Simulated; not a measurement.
**Calculated with an electronic-structure code: LaMgTl, settings compared**

Launch command:

```bash
dft run input.yaml --threads 1 --pin off --max-ram 2560MiB --backend cpu --events-out ev --progress --plain --runs-dir out
```

input.yaml:

```yaml
crystal:
  lattice:
    - [3.802563, 6.58623, 0.0]
    - [-3.802563, 6.58623, 0.0]
    - [0.0, 0.0, 4.660602]
  atoms:
    - { symbol: Tl, position: [0.3333, 0.3334, 0.5] }
    - { symbol: Tl, position: [0.6667, 0.6666, 0.5] }
    - { symbol: Tl, position: [0.0, 0.0, 0.0] }
    - { symbol: La, position: [0.57295, 0.42705, 0.0] }
    - { symbol: La, position: [0.42705, 0.0, 0.0] }
    - { symbol: La, position: [0.0, 0.57295, 0.0] }
    - { symbol: Mg, position: [0.2437, 0.7563, 0.5] }
    - { symbol: Mg, position: [0.7563, 0.0, 0.5] }
    - { symbol: Mg, position: [0.0, 0.2437, 0.5] }
  symmetry: { tolerance: 0.0003 }
kpoints:
  mp_grid: { grid: [3, 3, 4], shift: [0, 0, 0] }
magnetization:
  spin_polarized: false
scf:
  occupations: { method: gaussian, width: 0.0256 }
hamiltonian:
  pseudopotentials: { kind: paw }
  xc: r2scan
basis:
  ecutwfc: 500
output:
  forces: true
  stress: true
  eigenvalues: true
```

Origin of the cell: a known structure type with other elements, at an estimated volume, so it need not be a known compound.

Output of this run (shortened):

```
Warning: the atoms were moved onto the symmetric positions of the space group found under crystal.symmetry.tolerance 3.0e-4 (fractional; no operation is sought that the atoms, as they stand i […]
Pseudopotentials: kind: paw
Pseudopotential: Tl, paw, valence charge 13, recommended cutoff 500 eV (meta_gga), Tl.paw
Pseudopotential: La, paw, valence charge 11, recommended cutoff 500 eV (meta_gga), La.paw
Pseudopotential: Mg, paw, valence charge 10, recommended cutoff 500 eV (meta_gga), Mg.paw
Functional definition: r2SCAN
  exchange = r2scan_x(k0 = k0, k1 = k1, a1 = a1)
  correlation = r2scan_c
Crystal: 9 atoms, lattice volume = 233.445 Å³
Basis set: ecut = 500 eV, 5933 PW (Γ), exchange–correlation on 240×240×144 points (64 copies of the dense FFT grid, shifted against one another)
Bands: 62, of which v1, the nominal top of the filled ones, is band 51 counted from 1 (50 counted from 0)
[… 12 lines left out …]
Initial density: superposition of atomic densities (neutral atoms: chi_scale 0, normalization atom), corrected by the library's trained network
Functional: x = r2scan, c = r2scan; τ floored in thin density (d = 2e-4 eV/Å³)
SCF iter   1: F=—  HF=-58952.667796 eV  Δρ=9.66e-3  dr2=3.63e-1  dr2_τ=7.10e-2  defer=3
SCF iter   2: F=—  HF=-58952.857465 eV  Δρ=3.87e-3  dr2=6.15e-2  dr2_τ=4.14e-3  defer=46
SCF iter   3: F=—  HF=-58952.852406 eV  Δρ=1.21e-3  dr2=4.66e-3  dr2_τ=2.95e-4  defer=46
SCF iter   4: F=—  HF=-58952.853854 eV  Δρ=4.34e-4  dr2=7.04e-4  dr2_τ=1.47e-5  defer=46
SCF iter   5: F=—  HF=-58952.854112 eV  Δρ=9.45e-5  dr2=4.02e-5  dr2_τ=5.65e-7  defer=46
SCF iter   6: F=—  HF=-58952.854006 eV  Δρ=3.17e-5  dr2=6.05e-6  dr2_τ=1.65e-7  defer=46
SCF iter   7: F=—  HF=-58952.854008 eV  Δρ=1.43e-5  dr2=1.36e-6  dr2_τ=1.03e-8  defer=46
SCF iter   8: F=-58952.854009 eV  HF=-58952.854009 eV  Δρ=4.06e-6  dr2=8.88e-8  dr2_τ=3.82e-10
SCF 1 converged in 8 iterations: F = -58952.854009 eV  dr2 = 8.88e-8
SCF converged after 8 iterations
Free energy (F): -58952.854009 eV
Harris-Foulkes:  -58952.854009 eV  (|F-HF|=2.67e-8)
Internal energy: -58952.851150 eV  (E = F + TS)
E sigma→0 (E₀):  -58952.852579 eV
Entropy (-TS):   -0.002858 eV (-0.318 meV/atom)
Fermi energy:    11.227081 eV
--- Per-component energies (eV) ---
  E_band       = -1079.057678
  E_kinetic    = 1819.466712
  E_local      = -8351.506126  (includes V_loc(G=0)·N_el)
  E_nonlocal   = 1515.920808
  E_hartree    = 3054.540210
  E_xc         = -1136.313388
  E_vxc        = -1075.662282  (∫ρ·V_xc dr)
  E_paw        = -47782.054142  (= ΣΔE_a)
  E_vpaw       = -1165.567549  (= ΣTr[D̂ρ^β])
  E_aug_tail   = 0.000053  (compensation charges beyond the density's cutoff)
  E_vtau       = 69.219799  (kinetic-family band-sum trace: ∫τ·v_τ [+ j·A + Jᵃ·Aᵃ] dr)
  E_ewald      = -8076.151473
  E_core_change = 3.246196  (= ΣΔE_core)
  E_smearing   = -0.002858  (= −TS)
  Σ components = -58952.854009   (vs F -58952.854009, Δ=0.00e0)
--- Forces (eV/Å), atoms counted from 1 ---
  atom   1  Tl    -0.000000     0.000000    -0.000000
[… 3 lines left out …]
  atom   5  La    -0.037180    -0.064398    -0.000000
  atom   6  La    -0.037180     0.064398     0.000000
  atom   7  Mg    -0.157260     0.000000     0.000000
  atom   8  Mg     0.078630     0.136191     0.000000
  atom   9  Mg     0.078630    -0.136191    -0.000000
  max |Σ_I F_I| component: 1.39e-17 eV/Å
--- Stress (GPa, compression-positive) ---
        5.628218       0.000000      -0.000000
        0.000000       5.628218       0.000000
       -0.000000       0.000000       7.442947
  P = ⅓ Tr σ = 6.2331 GPa (62.331 kbar)
```

The same input was run again with these changes:

1. `crystal.symmetry` { tolerance: 0.0003 } → { detect: false }; `scf.occupations.width` 0.0256 → 0.3
2. `basis.ecutwfc` 500 → "550 eV"; `hamiltonian.xc` r2scan → rpbe; `scf.occupations.width` 0.0256 → 0.15
3. `scf.initial_density.chi_scale` default → 0.0; `scf.convergence.dr2_threshold` default → 1.0e-11
4. `kpoints.mp_grid.grid` [3, 3, 4] → [1, 1, 1]; `basis.ecutrho_ratio` default → 9

| run | end | SCF iterations | P (GPa) | max force component (eV/Å) | moment (μB) | ΔE(σ→0) (meV/atom) |
| --- | --- | --- | --- | --- | --- | --- |
| base | converged | 8 | 6.23 | 0.157 | – | 0 |
| 1 | converged | 8 | 6.24 | 0.193 | – | 0.04 |
| 2 | converged | 8 | 8.39 | 0.158 | – | – |
| 3 | converged | 13 | 6.23 | 0.157 | – | 0.00 |
| 4 | converged | 9 | 5.94 | 0.369 | – | 440.94 |

Energies are compared only where functional, datasets, charge and starting cell are the same.

Not properties of the system: run 4 (too coarse or loose: `kpoints.mp_grid.grid` = [1, 1, 1]).

Caveats of the base run: no spin-orbit coupling, though heavy elements are present; the k mesh is coarse if the cell is a metal.

Run 1: wide smearing.
Run 2: forces of this functional can be a tenth off on datasets made under PBE.

The base run took 21 s on 1 thread of Intel(R) Xeon(R) Platinum 8488C (Sapphire Rapids) (shared host), peak memory 1.1 GiB, from the program's own first density.
